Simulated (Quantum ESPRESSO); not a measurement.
# 2H-WS2, 1 layer, rectangular cell: a series in strain along the first axis, part 3 of 7

What law, if any, do the results for 2H-WS2, 1 layer, rectangular cell follow against strain along the first axis?

Quantum ESPRESSO 7.5; plane-wave DFT, PBE, GBRV ultrasoft pseudopotentials.

So far. Step 2 (Relaxing cell and ions of the reference):  The last row is no step: it is a fresh SCF in the final cell with a new plane-wave basis, -0 meV from the row before. Step 3 (Relaxing the ions, -4 %): The relaxation lowers the energy by 4 meV an atom.

### Step 4. SCF with pw.x, -4 %

The self-consistent run of this member.

m0.scf.in reads:

```
&control
  prefix = 'm0.scf'
  outdir = './out'
  pseudo_dir = './pseudo'
  calculation = 'scf'
  tprnfor = .true.
/
&system
  ibrav = 0
  nat = 6
  ntyp = 2
  ecutwfc = 40
  ecutrho = 200
  occupations = 'smearing'
  smearing = 'fd'
  degauss = 0.002
  nbnd = 30
/
&electrons
  conv_thr = 1e-09
  mixing_beta = 0.4
  electron_maxstep = 120
  mixing_mode = 'plain'
/
ATOMIC_SPECIES
  S   32.0600  s_pbe_v1.4.uspp.F.UPF
  W   183.8400  w_pbe_v1.2.uspp.F.UPF
CELL_PARAMETERS angstrom
  3.05876029728000 0.00000000000000 0.00000000000000
  0.00000000000000 5.51876737300000 0.00000000000000
  0.00000000000000 0.00000000000000 18.47562023200000
ATOMIC_POSITIONS crystal
  S   0.999999999900 0.332558732800 0.413618106500
  S   0.500000000000 0.832558653200 0.413618117700
  W   0.000000000000 0.001549285300 0.500000000000
  W   0.500000000000 0.501549275800 0.500000000000
  S   0.999999999900 0.332558732800 0.586381893500
  S   0.500000000000 0.832558653200 0.586381882300
K_POINTS automatic
  10 6 1 0 0 0
```

Command:

```sh
OMP_NUM_THREADS=1 mpirun -n 4 pw.x -nk 4 -in m0.scf.in > m0.scf.out
```

Log:

```text
[banner, memory and clock lines left out]
Program PWSCF v.7.5 starts
[citation notice left out]

[...]
Message from routine setup:
[...]
bravais-lattice index     =            0
     lattice parameter (alat)  =       5.7802  a.u.
     unit-cell volume          =    2104.6659 (a.u.)^3
     number of atoms/cell      =            6
     number of atomic types    =            2
     number of electrons       =        52.00
     number of Kohn-Sham states=           30
     kinetic-energy cutoff     =      40.0000  Ry
     charge density cutoff     =     200.0000  Ry
     scf convergence threshold =      1.0E-09
     mixing beta               =       0.4000
     number of iterations used =            8  plain     mixing
     Exchange-correlation= SLA  PW   PBE  PBE
                           (   1   4   3   4   0   0   0)

[...]
PseudoPot. # 1 for S  read from file:
     ./pseudo/s_pbe_v1.4.uspp.F.UPF
     Pseudo is Ultrasoft + core correction, Zval =  6.0
     Generated by new atomic code, or converted to UPF format
     Using radial grid of  907 points,  6 beta functions with:
                l(1) =   0
                l(2) =   0
                l(3) =   1
                l(4) =   1
                l(5) =   2
                l(6) =   2
     Q(r) pseudized with  8 coefficients,  rinner =    1.300   1.300   1.300
                                                       1.300   1.300

     PseudoPot. # 2 for W  read from file:
     ./pseudo/w_pbe_v1.2.uspp.F.UPF
     Pseudo is Ultrasoft + core correction, Zval = 14.0
     Generated by new atomic code, or converted to UPF format
     Using radial grid of  923 points,  8 beta functions with:
                l(1) =   0
                l(2) =   0
                l(3) =   0
                l(4) =   1
                l(5) =   1
                l(6) =   2
                l(7) =   2
                l(8) =   3
     Q(r) pseudized with  6 coefficients,  rinner =    1.350   1.350   1.350
                                                       1.350   1.350   1.350
                                                       1.350

     atomic species   valence    mass     pseudopotential
     S                 6.00    32.06000     S ( 1.00)
     W                14.00   183.84000     W ( 1.00)

      4 Sym. Ops. (no inversion) found

[...]
number of k points=    24  Fermi-Dirac smearing, width (Ry)=  0.0020
[...]
Dense  grid:   100405 G-vectors     FFT dimensions: (  27,  48, 160)

     Smooth grid:    71863 G-vectors     FFT dimensions: (  24,  45, 144)

     Initial potential from superposition of free atoms

     starting charge      51.7992, renormalised to      52.0000

     negative rho (up, down):  1.317E-01 0.000E+00
     Starting wfcs are   42 randomized atomic wfcs

     per-process dynamical memory:   107.0 Mb

     Self-consistent Calculation

     iteration #  1     ecut=    40.00 Ry     beta= 0.40
     Davidson diagonalization with overlap
     ethr =  1.00E-02,  avg # of iterations =  2.0

     Threshold (ethr) on eigenvalues was too large:
     Diagonalizing with lowered threshold

     Davidson diagonalization with overlap
     ethr =  3.06E-04,  avg # of iterations =  2.4

     negative rho (up, down):  1.335E-01 0.000E+00

     total energy              =    -414.99919152 Ry
     estimated scf accuracy    <       0.19491008 Ry

     iteration #  2     ecut=    40.00 Ry     beta= 0.40
[...]
negative rho (up, down):  1.360E-01 0.000E+00

[...]
total energy              =    -415.01148956 Ry
     estimated scf accuracy    <       0.02723924 Ry

     iteration #  3     ecut=    40.00 Ry     beta= 0.40
[...]
negative rho (up, down):  1.367E-01 0.000E+00

[...]
total energy              =    -415.01747215 Ry
     estimated scf accuracy    <       0.00939186 Ry

     iteration #  4     ecut=    40.00 Ry     beta= 0.40
[...]
negative rho (up, down):  1.381E-01 0.000E+00

[...]
total energy              =    -415.01827130 Ry
     estimated scf accuracy    <       0.00312317 Ry

     iteration #  5     ecut=    40.00 Ry     beta= 0.40
[...]
negative rho (up, down):  1.382E-01 0.000E+00

[...]
total energy              =    -415.01875822 Ry
     estimated scf accuracy    <       0.00136582 Ry

     iteration #  6     ecut=    40.00 Ry     beta= 0.40
[...]
negative rho (up, down):  1.382E-01 0.000E+00

[...]
total energy              =    -415.01896696 Ry
     estimated scf accuracy    <       0.00003036 Ry

[...]
iteration # 10     ecut=    40.00 Ry     beta= 0.40
[...]
negative rho (up, down):  1.380E-01 0.000E+00

[...]
total energy              =    -415.01899861 Ry
     estimated scf accuracy    <       0.00000003 Ry

     iteration # 11     ecut=    40.00 Ry     beta= 0.40
[...]
negative rho (up, down):  1.380E-01 0.000E+00

[...]
total energy              =    -415.01899865 Ry
     estimated scf accuracy    <       0.00000006 Ry

     iteration # 12     ecut=    40.00 Ry     beta= 0.40
[...]
negative rho (up, down):  1.380E-01 0.000E+00

[...]
total energy              =    -415.01899866 Ry
     estimated scf accuracy    <          1.8E-09 Ry

     iteration # 13     ecut=    40.00 Ry     beta= 0.40
[...]
negative rho (up, down):  1.380E-01 0.000E+00

[...]
End of self-consistent calculation

          k = 0.0000 0.0000 0.0000 (  8961 PWs)   bands (ev):

   -73.8933 -73.8744 -38.3593 -38.1745 -38.1058 -37.9867 -37.9866 -37.9078
   -14.8401 -13.2479 -12.6302 -12.4880  -6.6259  -6.4653  -5.2263  -4.4622
    -2.9114  -2.8595  -2.3474  -2.3350  -2.2831  -1.4999  -1.1649  -1.0603
    -0.7005  -0.2354   2.9594   2.9930   3.1871   3.2570

          k = 0.0000 0.0924 0.0000 (  8981 PWs)   bands (ev):

   -73.8921 -73.8757 -38.3350 -38.1696 -38.1106 -38.0129 -37.9814 -37.9133
   -14.7233 -13.2046 -12.8317 -12.5488  -6.3841  -6.3230  -5.0588  -4.4638
    -3.1430  -2.8266  -2.6250  -2.2790  -2.2206  -1.3921  -1.3389  -1.2188
    -0.7874  -0.2848   2.6485   2.9342   3.0836   3.3173

[...]
the Fermi energy is     1.1977 ev

!    total energy              =    -415.01899865 Ry
     estimated scf accuracy    <          4.8E-10 Ry
     smearing contrib. (-TS)   =      -0.00000000 Ry
     internal energy E=F+TS    =    -415.01899865 Ry

     The total energy is F=E-TS. E is the sum of the following terms:
     one-electron contribution =   -2025.81029688 Ry
     hartree contribution      =    1013.59464018 Ry
     xc contribution           =    -116.48680425 Ry
     ewald contribution        =     713.68346229 Ry

     convergence has been achieved in  13 iterations

     negative rho (up, down):  1.380E-01 0.000E+00

     Forces acting on atoms (cartesian axes, Ry/au):

     atom    1 type  1   force =     0.00000000    0.00003793    0.00007211
     atom    2 type  1   force =     0.00000000    0.00004683    0.00005658
     atom    3 type  2   force =     0.00000000   -0.00008779    0.00000000
     atom    4 type  2   force =     0.00000000   -0.00008173    0.00000000
     atom    5 type  1   force =     0.00000000    0.00003793   -0.00007211
     atom    6 type  1   force =     0.00000000    0.00004683   -0.00005658

     Total force =     0.000196     Total SCF correction =     0.000047
     SCF correction compared to forces is large: reduce conv_thr to get better values

[...]
```

It took 65 s on 4 MPI ranks of Arm Neoverse V1, shared host; peak memory 1.1 GiB; 4.3 min of CPU time.

Numbers from this step:

```
free energy                          : -5646.6211 eV
Fermi energy                         : 1.198 eV
valence top, on the run's zero       : 0.08006 eV
conduction bottom, on the run's zero : 1.997 eV
gap by band count                    : 1.917 eV
```

### Step 5. Electrostatic potential, -4 %

plot_num = 11 writes the bare and Hartree potential, from which vacuum levels or, in a crystal, the mean potential are read.

m0.pot.in reads:

```
&inputpp
  prefix = 'm0.scf'
  outdir = './out'
  filplot = 'm0.pot.dat'
  plot_num = 11
/
```

Command:

```sh
OMP_NUM_THREADS=1 mpirun -n 4 pp.x -in m0.pot.in > m0.pot.out
```

Log:

```text
[banner, memory and clock lines left out]
Program POST-PROC v.7.5 starts

          URL

     ./out/m0.scf.save/

     IMPORTANT: XC functional enforced from input :
     Exchange-correlation= PBE
                           (   1   4   3   4   0   0   0)
     Any further DFT definition will be discarded
     Please, verify this is what you really want

     negative rho (up, down):  1.380E-01 0.000E+00

     Calling punch_plot, plot_num =  11
     Writing data to file  m0.pot.dat
     Message from routine chdens:
     namelist plot not found or invalid, exiting
```

Wall time 1.3 s (4 MPI ranks); peak memory 0.19 GiB; 4.7 s of CPU time.

This step gave:

* slope of the potential above: 7.06e-5 eV/Å
* upper vacuum line continued to the top atoms, over the valence top: 5.636 eV
* slope of the potential below: -5.90e-5 eV/Å
* lower vacuum line continued to the bottom atoms, over the valence top: 5.636 eV
* vacuum level at the upper face over the valence top of the mesh: 5.636 eV
* vacuum level at the lower face over the valence top of the mesh: 5.636 eV

Electrostatic potential energy of an electron; zero at the highest filled level of the SCF mesh. The potential energy, planar mean by z:

z (Å), potential energy, planar mean (eV) and a bar from the least value:
```
      0.0        5.6 ##############################
      0.5        5.6 ##############################
      1.0        5.6 ##############################
      1.5        5.6 ##############################
      2.0        5.6 ##############################
      2.5        5.6 ##############################
      3.0        5.6 ##############################
      3.5        5.6 ##############################
      4.0        5.6 ##############################
      4.5        5.6 ##############################
      5.0        5.6 ##############################
      5.5        5.6 ##############################
      6.0        5.3 ##############################
      6.5        4.2 ############################
      7.0       -1.3 ###################
      7.5      -13.0 
      8.0      -10.4 ####
      8.5       -6.9 ##########
      9.0      -11.9 ##
      9.5      -11.7 ##
     10.0       -6.7 ##########
     10.5      -10.9 ###
     11.0      -12.5 #
     11.5       -0.8 ####################
     12.0        4.3 ############################
     12.5        5.4 ##############################
     13.0        5.6 ##############################
     13.5        5.6 ##############################
     14.0        5.6 ##############################
     14.5        5.6 ##############################
     15.0        5.6 ##############################
     15.5        5.6 ##############################
     16.0        5.6 ##############################
     16.5        5.6 ##############################
     17.0        5.6 ##############################
     17.5        5.6 ##############################
     18.0        5.6 ##############################
```

[end of part 3 of 7]

[Logs are printed without paths, hosts, clocks, repeated set-up lines and the standing remarks that a program may print on its own settings, such as how far it seeks lower states.]

[Hosts, paths, dates, database ids (printed as entryN), source tags and the programs' standing remarks are cut or masked in the printed files.]

[Maps of the electrostatic potential energy from the unnamed code leave out the sawtooth potential of an applied field or a dipole correction, so their vacuum need not be flat; planar profiles and work functions include it.]
